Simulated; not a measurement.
# As₂Pb: competing structures

These are results of an electronic-structure code, DFT PBE, scalar-relativistic, plane waves, PAW, not measurements. Settings: cutoff 420 eV, Γ-centred meshes spaced at most about 0.3 Å⁻¹, and about 0.25 Å⁻¹ or finer for metals (2π included), Gaussian smearing. No spin polarisation.

Formation energies are uncorrected and refer to the elements' standard structures at the same level.

Temperature and zero-point effects are left out. The comparison covers the computed candidates alone. These runs have no spin–orbit coupling, which can matter for Pb. The reference form of As is held partly by dispersion forces, which this level lacks.

Invented guesses were relaxed alike, and ends that match in structure were merged. ΔE counts from the first row. Coordination counts As atoms around Pb (those within 1.25 times the shortest such distance or 1.15 times the sum of covalent radii; the shortest distance is added where it is long for a bond). The ends were matched against large subsets of the Crystallography Open Database and the Materials Project, so a missing match doesn't prove that a structure is unreported.

```json
{"#": "1", "reached from": "ThAs2 type (P4/nmm)", "type and space group": "P4/nmm (No. 129)", "atoms": "6", "Å³/atom": "25.3", "coordination": "Pb 9", "ΔE (meV/atom)": "0", "gap on mesh (eV)": "0.00", "in databases": "no match"}
{"#": "2", "reached from": "FeSi2 type (P4/mmm)", "type and space group": "P4/mmm (No. 123)", "atoms": "3", "Å³/atom": "27.9", "coordination": "Pb 8 from 3.2 Å", "ΔE (meV/atom)": "58", "gap on mesh (eV)": "0.00", "in databases": "no match"}
{"#": "3", "reached from": "ThCu2 type (P6/mmm)", "type and space group": "AlB2, P6/mmm (No. 191)", "atoms": "3", "Å³/atom": "25.1", "coordination": "Pb 12 from 3.4 Å", "ΔE (meV/atom)": "82", "gap on mesh (eV)": "0.00", "in databases": "no match"}
```

The lowest: Space group P4/nmm (No. 129), tetragonal, a = 3.803 Å, c = 10.499 Å. As on a site of symmetry -4m2 has 4 As at 2.69 Å and 4 Pb at 3.28 Å; As on a site of symmetry 4mm has 4 As at 2.84 Å, 1 Pb at 3.03 Å and 4 Pb at 3.43 Å; Pb has 1 As at 3.03 Å, 8 As at 3.28–3.43 Å and 4 Pb at 3.80 Å. Its energy over the elements is +0.14 eV/atom. The separate elements lie lower, so it is unstable against them. An observed structure of this formula, if there is one, may be missing.

```
As Pb
1.0
     3.80314    0.00000    0.00000
     0.00000    3.80314    0.00000
     0.00000    0.00000   10.49905
As Pb
4 2
Direct
  0.00000 0.00000 0.00000
  0.50000 0.50000 0.00000
  0.50000 0.00000 0.54321
  0.00000 0.50000 0.45679
  0.50000 0.00000 0.25441
  0.00000 0.50000 0.74559
```

The second: Space group P4/mmm (No. 123), tetragonal, a = 3.903 Å, c = 5.503 Å. As has 1 As at 2.29 Å, 4 Pb at 3.19 Å and 1 As at 3.21 Å; around Pb lie 8 As at 3.19 Å and 4 Pb at 3.90 Å. Counting As atoms around Pb, the first has Pb 9 and the second has Pb 8 from 3.2 Å. The second holds As–As pairs (shortest 2.29 Å); in the first the shortest As–As distance is 2.69 Å, near bonding range too. Shaken at random and relaxed again, row 2 came back. Cells without such a test can be saddle points.

```
CELL_PARAMETERS angstrom
3.90272 0.00000 0.00000
0.00000 3.90272 0.00000
0.00000 0.00000 5.50289
ATOMIC_POSITIONS crystal
As 0.50000 0.50000 0.70822
As 0.50000 0.50000 0.29178
Pb 0.00000 0.00000 0.00000
```

Some structure types and database cells were kept out of the candidates from the start, so a known form may be missing.
